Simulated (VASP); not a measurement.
MgZn2O3:

```
CELL_PARAMETERS angstrom
3.63357 0.00000 0.00000
-1.81678 3.14676 0.00000
0.00000 0.00000 7.45010
ATOMIC_POSITIONS crystal
Mg 0.00000 0.00000 0.00000
Zn 0.00000 0.00000 0.71132
Zn 0.00000 0.00000 0.28868
O 0.50000 0.00000 0.50000
O 0.00000 0.50000 0.50000
O 0.50000 0.50000 0.50000
```

The cell was built by a generator and needn't be a form met in nature.

* Program: VASP 6.6.1
* Task: relaxation of cell and atoms
* Functional: PBE
* Potentials or basis: VASP PAW PBE potentials, release 64 (Mg, Zn, O)
* Cutoff: 520 eV
* k mesh: 4 × 4 × 2
* Occupations: gaussian, width 0.15 eV
* Spin: no spin polarisation

At the start: pressure 20.4 GPa; volume 14.20 Å³/atom.

Problem. Where does the relaxation end?

Solution. Over 11 steps the energy falls by 268.4 meV/atom and the volume is 17.89 Å³/atom (+26.0 %); space group P6/mmm (No. 191, to 0.05 Å).

The path:
```csv
step,energy change (eV),largest force (eV/Å),pressure (GPa),volume (Å³)
1,0.0000,2.6836,20.41,85.18
2,-1.4134,0.3046,-2.91,109.26
3,-1.4642,0.4937,0.71,104.02
4,-1.4651,0.4493,0.06,104.97
5,-1.4639,0.4258,-0.68,105.39
6,-1.5033,0.3532,-0.76,105.51
7,-1.5608,0.2586,-0.07,105.69
8,-1.6054,0.0610,0.29,105.88
9,-1.6061,0.1038,0.62,105.87
10,-1.6061,0.0836,0.41,105.87
11,-1.6102,0.0139,0.23,107.36
```

Final structure:
```
Mg Zn O
1.0
     3.95610    0.00000    0.00000
    -1.97805    3.42608    0.00000
     0.00000    0.00000    7.92063
Mg Zn O
1 2 3
Direct
  0.00000 0.00000 0.00000
  0.00000 0.00000 0.67328
  0.00000 0.00000 0.32672
  0.50000 0.00000 0.50000
  0.00000 0.50000 0.50000
  0.50000 0.50000 0.50000
```

Caveat: the k mesh is coarse (spacing up to 0.50 Å⁻¹), so the values aren't converged; the volume moved by over 15 % at a fixed basis, so the end points are rough.

The PBE cell relaxation behind this (6 atoms in its input) needed 58 s of wall time on one MPI rank of Intel Xeon Platinum 8488C (Sapphire Rapids). The command was `mpirun -np 1 vasp_std > vasp.out`. The host was shared, so the time is rough.
